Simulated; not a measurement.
# ZnIn2Te4: the cost of one run

Method: DFT PBE, scalar-relativistic, plane waves, PAW.

The COD entry's cell or inner coordinates are ideal or old and differ from later refinements, so a difference from it is no clean test against experiment.

## (1) Starting point

It takes space group I-4 (No. 82, tetragonal). The conventional cell has a = 6.122 Å, b = 6.122 Å, c = 12.240 Å, α = 90.00°, β = 90.00°, γ = 90.00°. Around Zn (site symmetry -4) lie 4 Te at 2.65 Å. In (site symmetry -4) is surrounded by 4 Te at 2.65 Å. Te (site symmetry 1) has 1 Zn at 2.65 Å and 2 In at 2.65 Å as nearest neighbours.

Coordinates:

```cif
data_structure
_symmetry_space_group_name_H-M 'P 1'
_symmetry_Int_Tables_number 1
_cell_length_a 7.4963
_cell_length_b 7.4963
_cell_length_c 7.4963
_cell_angle_alpha 131.799
_cell_angle_beta 131.799
_cell_angle_gamma 70.546
_cell_volume 229.37
loop_
_atom_site_label
_atom_site_type_symbol
_atom_site_fract_x
_atom_site_fract_y
_atom_site_fract_z
_atom_site_occupancy
Zn1 Zn 0.00000 0.00000 0.00000 1
In1 In 0.50000 0.50000 0.00000 1
In2 In 0.75000 0.25000 0.50000 1
Te1 Te 0.37500 0.37500 0.50000 1
Te2 Te 0.62500 0.12500 0.00000 1
Te3 Te 0.87500 0.87500 0.50000 1
Te4 Te 0.12500 0.62500 0.00000 1
```

Source of the structure: the Crystallography Open Database.

(A quick probe on a coarse mesh, which set the mesh and smearing, is not shown.)

## (3) Rough relaxation on the coarse mesh

Contents of input.yaml:

```yaml
crystal:
  lattice:
    - [-3.061, 3.061, 6.12]
    - [3.061, -3.061, 6.12]
    - [3.061, 3.061, -6.12]
  atoms:
    - { symbol: Zn, position: [0.0, 0.0, 0.0] }
    - { symbol: In, position: [0.5, 0.5, 0.0] }
    - { symbol: In, position: [0.75, 0.25, 0.5] }
    - { symbol: Te, position: [0.375, 0.375, 0.5] }
    - { symbol: Te, position: [0.625, 0.125, 0.0] }
    - { symbol: Te, position: [0.875, 0.875, 0.5] }
    - { symbol: Te, position: [0.125, 0.625, 0.0] }
basis:
  ecutwfc: 420
kpoints:
  mp_grid: { grid: [6, 6, 6] }
hamiltonian:
  xc: pbe
scf:
  occupations: { method: gaussian, width: 0.1 }
output:
  forces: true
  stress: true
  eigenvalues: true
relax:
  adjacent_minimum: "off"
  f_tol: 0.05
  max_steps: 80
  cell: { stress_tol: 0.5 }
```

On the command line:

```console
$ dft run input.yaml --threads 8 --pin off --max-ram 22528MiB --backend cpu --events-out ev --progress --plain --runs-dir out
```

**Question.** How long does this run take on 8 threads of an x86-64 CPU, shared host, and how much memory does it need?

About 1.9 min, with a peak of 1.2 GiB.
